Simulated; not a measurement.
input.yaml

```yaml
crystal:
  lattice:
    - [-1.5843908646, 1.5843908646, 1.5843908646]
    - [1.5843908646, -1.5843908646, 1.5843908646]
    - [1.5843908646, 1.5843908646, -1.5843908646]
  atoms:
    - { symbol: Ti, position: [0.0, 0.0, 0.0] }
hamiltonian:
  xc: lda
  pseudopotentials:
    kind: paw
    paw:
      Ti: "pseudopotentials/Ti.paw"
basis:
  ecutwfc: 420
  fft_grid_basis: typed
kpoints:
  mp_grid: { grid: [16, 16, 16], shift: [0, 0, 0] }
magnetization:
  spin_polarized: false
scf:
  occupations: { method: fermi_dirac, width: 0.1 }
  lower_state_search: "off"
output:
  stress: true
```

Output

```
Warning: the record states the generating functional pbe (its physics header spells it `PBE`), which answers neither for hamiltonian.xc's functional nor for the lda family's — results may be inconsistent (PPs are generated against a specific XC)
Engine: dft, aarch64-unknown-linux-gnu
Pseudopotentials: kind: paw
Pseudopotential: Ti, paw, valence charge 12, recommended cutoff 420 eV (normal) 
Functional definition: SPW92
  exchange = slater_x
  correlation = pw_c
Crystal: 1 atoms, lattice volume = 15.909 Å³
Basis set: ecut = 420 eV, 321 PW (Γ)
Bands: 10, of which v1, the nominal top of the filled ones, is band 6 counted from 1 (5 counted from 0)
Symmetry: 48 space group operations
Space group: Im-3m (ITA 229), of the structure as read, at distance tolerance 2.5e-5 Å
k-points: 145 of 4096
Non-local potential: Ti, projectors of the file, l = 0: 3, l = 1: 2, l = 2: 3, l = 3: 1
PAW form: soft (Blöchl's): semilocal exchange-correlation on the pseudo side does not see the compensation charge
PAW frozen core: Ti, regenerated for the run's functional, and the local potential with it (the file was generated under x = pbe(κ = 0.804, μ = 0.2195149727645171), c = pbe(β = 0.06672455060314922))
PAW one-centre angular grid: Ti, 590 points (default); XC on 64 Gauss nodes
Initial density: superposition of atomic densities (neutral atoms: chi_scale 0, normalization atom), corrected by the library's trained network
Initial wavefunctions: pseudopotential atomic-orbital guess
Functional: x = slater, c = lda
SCF iter   1: F=—  HF=-2450.246364 eV  |F-HF|=—  |Δ(HF+E_count)|=         —  Δρ=5.64e-3  dr2=2.47e-3  ethr=1.77e-3  ⟨swp⟩=4.6  Hψ=7741  notcnv=0
SCF iter   2: F=—  HF=-2450.245954 eV  |F-HF|=—  |Δ(HF+E_count)|=   4.10e-4  Δρ=2.68e-3  dr2=5.26e-4  ethr=2.06e-5  ⟨swp⟩=1.0  Hψ=2610  notcnv=0
SCF iter   3: F=—  HF=-2450.245941 eV  |F-HF|=—  |Δ(HF+E_count)|=   1.34e-5  Δρ=2.49e-4  dr2=8.67e-6  ethr=4.38e-6  ⟨swp⟩=1.0  Hψ=1450  notcnv=0
SCF iter   4: F=—  HF=-2450.245936 eV  |F-HF|=—  |Δ(HF+E_count)|=   4.96e-6  Δρ=7.74e-5  dr2=5.63e-7  ethr=7.22e-8  ⟨swp⟩=2.2  Hψ=2274  notcnv=0
iter 5 did not close the SCF: its close was put off for the readings that it lacked (scf_convergence_deferred on its scf_iter line)
SCF iter   5: F=-2450.245936 eV  HF=-2450.245936 eV  |F-HF|=2.91e-8  |Δ(HF+E_count)|=   8.31e-8  Δρ=1.83e-5  dr2=4.33e-8  ethr=4.69e-9  ⟨swp⟩=1.9  Hψ=1658  notcnv=0
SCF iter   6: F=-2450.245936 eV  HF=-2450.245936 eV  |F-HF|=1.12e-10  |Δ(HF+E_count)|=   1.13e-8  Δρ=1.23e-6  dr2=1.85e-10  ethr=3.61e-10  ⟨swp⟩=2.0  Hψ=4547  notcnv=0
SCF 1 converged in 6 iterations: F = -2450.245936 eV  dr2 = 1.85e-10
SCF converged after 6 iterations
Free energy (F): -2450.245936 eV
Harris-Foulkes:  -2450.245936 eV  (|F-HF|=1.12e-10)
Internal energy: -2450.178699 eV  (E = F + TS)
E sigma→0 (E₀):  -2450.212318 eV
Entropy (-TS):   -0.067237 eV (-67.237 meV/atom)
Fermi energy:    14.220475 eV
--- Per-component energies (eV) ---
  E_band       = -139.388032
  E_kinetic    = 274.834051
  E_local      = -769.164392  (includes V_loc(G=0)·N_el)
  E_nonlocal   = 12.708211
  E_hartree    = 318.628844
  E_xc         = -97.226994
  E_vxc        = -122.385191  (∫ρ·V_xc dr)
  E_paw        = -999.585751  (= ΣΔE_a)
  E_vpaw       = -172.638963  (= ΣTr[D̂ρ^β])
  E_aug_tail   = 0.000101  (compensation charges beyond the density's cutoff)
  E_ewald      = -1190.698719
  E_core_change = 0.325950  (= ΣΔE_core)
  E_smearing   = -0.067237  (= −TS)
  E_closure    = 0.000000  (closes the sum)
  Σ components = -2450.245936   (vs F -2450.245936, Δ=0.00e0)
--- Stress (GPa, compression-positive) ---
       -0.026566       0.000000       0.000000
       -0.000000      -0.026566      -0.000000
       -0.000000      -0.000000      -0.026566
  P = ⅓ Tr σ = -0.0266 GPa (-0.266 kbar)
```

Time and hardware: the run behind this took 0.64 s of wall time on 2 threads of Arm Neoverse V2. The host was shared with other jobs. The program was a development build.
